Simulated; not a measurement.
Level of theory: DFT PBE, scalar-relativistic, plane waves, PAW. All cells share a 420 eV cutoff and Γ-centred k meshes spaced at most about 0.3 Å⁻¹ (about 0.25 or finer for metals, 2π included). No spin polarisation.

These are static total energies at zero pressure.

Question: Which of these relaxed structures of ZrMo₃C is the lowest in energy?
1.

```xyz
10
Lattice="3.2615 0.0000 0.0000 0.0000 3.2615 0.0000 0.0000 0.0000 14.0215" Properties=species:S:1:pos:R:3 pbc="T T T"
Zr    0.0000    1.6308   12.8864
Zr    1.6308    0.0000    1.1351
Mo    1.6308    0.0000    7.7373
Mo    0.0000    1.6308    6.2842
Mo    1.6308    0.0000   10.7654
Mo    0.0000    1.6308    3.2561
Mo    1.6308    0.0000    4.6183
Mo    0.0000    1.6308    9.4032
C     1.6308    0.0000   12.8384
C     0.0000    1.6308    1.1831
```

2.

```xyz
5
Lattice="-2.2038 2.2038 3.8580 2.2038 -2.2038 3.8580 2.2038 2.2038 -3.8580" Properties=species:S:1:pos:R:3 pbc="T T T"
Zr    0.0000    0.0000    0.0829
Mo    2.2038    0.0000    2.1217
Mo    0.0000    2.2038    2.1217
Mo    0.0000    0.0000    4.3380
C     0.0000    0.0000    2.3123
```

3.

```xyz
5
Lattice="3.2830 0.0000 0.0000 0.0000 3.2830 0.0000 0.0000 0.0000 7.0093" Properties=species:S:1:pos:R:3 pbc="T T T"
Zr    0.0000    0.0000    0.0000
Mo    1.6415    1.6415    4.9665
Mo    1.6415    1.6415    2.0428
Mo    0.0000    0.0000    3.5047
C     1.6415    1.6415    0.0000
```

Answer: 1. The next of these, cell 3, lies 37 meV/atom higher. Forms: cell 1 P4/nmm; cell 3 P4/mmm; cell 2 I4mm. Counting Mo or Zr atoms around C (for each partner element, those within 1.25 times its shortest distance or 1.15 times the sum of covalent radii, where it is the nearest in units of that sum or under 1.3): cell 1 has C 6; cell 3 has C 6; cell 2 has C 6. All come from invented guesses.

Cells relaxed within their symmetry can be saddle points. Some types were kept out of the candidates beforehand, so the set may lack a known form.
